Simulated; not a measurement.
**Two states of EuIr$_{2}$**

```
Eu Ir
1.0
     0.00000    3.87966    3.87966
     3.87966    0.00000    3.87966
     3.87966    3.87966    0.00000
Eu Ir
2 4
Direct
  0.00000 0.00000 0.00000
  0.25000 0.25000 0.25000
  0.62500 0.62500 0.62500
  0.12500 0.62500 0.62500
  0.62500 0.62500 0.12500
  0.62500 0.12500 0.62500
```

Level: PBE; 420 eV; 5×5×5 Γ-centred mesh; fermi-dirac occupations (width 0.1 eV); the program, fixed geometry.

State A: Eu1 up, Eu2 down (collinear spin). State B: Eu1 up, Eu2 up (collinear spin).

**Question.** Which state is lower, and how do they differ?

**Answer.** State B is lower by 17.4 meV an atom at zero smearing; in free energy at this smearing B lies -13.3 meV an atom from A.

| state | free energy (meV/atom) | largest moment in a small sphere (μB) | net moment (μB/cell) | gap on mesh (eV) | pressure (GPa) | largest force (eV/Å) |
| --- | --- | --- | --- | --- | --- | --- |
| A | 13.3 | 6.53 | 0.00 | metal | -5.9 | 0.00 |
| B | 0.0 | 6.59 | 12.63 | metal | -6.1 | 0.00 |

Origin: a known structure type with other elements, at an estimated volume, so it need not be a known compound. Caveats: f shells without a U or exact exchange are poorly placed.

Cost: of two timed runs behind this (inputs of 6 atoms), the shorter took 42 s of wall time and the longer 61 s, on one thread of AMD EPYC 9R45 (Zen 5). Launch command: `dft run input.yaml --threads 1 --pin off --max-ram 2560MiB --backend cpu --events-out ev --progress --plain --runs-dir out`. The hosts were shared, so the times are rough. The program was a development build.
